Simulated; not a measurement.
# TlCdCl3 at -1.6 GPa (stress–strain coefficients): relaxed-ion elastic tensor

Computed with DFT PBEsol, scalar-relativistic, plane waves, PAW. Cutoff 420 eV, 6×6×6 k-points (Γ-centred), fixed occupations. No spin polarisation.

The cell is fixed (symmetry leaves no force on the atoms) and stands under -1.6 GPa:
```xyz
5
Lattice="5.2101 0.0000 0.0000 0.0000 5.2101 0.0000 0.0000 0.0000 5.2101" Properties=species:S:1:pos:R:3 pbc="T T T"
Tl    0.0000    0.0000    0.0000
Cd    2.6050    2.6050    2.6050
Cl    2.6050    2.6050    0.0000
Cl    2.6050    0.0000    2.6050
Cl    0.0000    2.6050    2.6050
```

The cell is the ideal cubic perovskite prototype; whether it is the stable structure of this composition wasn't checked. Spin–orbit coupling is left out, which can shift energies with elements as heavy as these.

(1) Give the relaxed-ion elastic constants (GPa, Voigt order xx yy zz yz xz xy, on the axes of the cell above).

(2) Is the crystal stable against homogeneous strain?

(3) And the moduli of a polycrystal (Hill averages)?

## Answers

(1)
```
54.1 17.7 17.7  0.0  0.0  0.0
17.7 54.1 17.7  0.0  0.0  0.0
17.7 17.7 54.1  0.0  0.0  0.0
 0.0  0.0  0.0  9.4  0.0  0.0
 0.0  0.0  0.0  0.0  9.4  0.0
 0.0  0.0  0.0  0.0  0.0  9.4
```

(2) Yes: the least eigenvalue of the tensor is 9.4 GPa.

(3) B = 30 GPa, G = 12 GPa, E = 33 GPa, ν = 0.32.

Symmetry holds off the tilts and polar distortions that many cubic perovskites undergo.

The PBEsol elastic-constant run behind this (5 atoms in its input) took 1.7 min (wall time) on one thread (processor not recorded). The command was `dft run input.yaml --threads 1 --pin off --max-ram 1228MiB --backend cpu --events-out ev --progress --plain --runs-dir out`. The program was a development build.
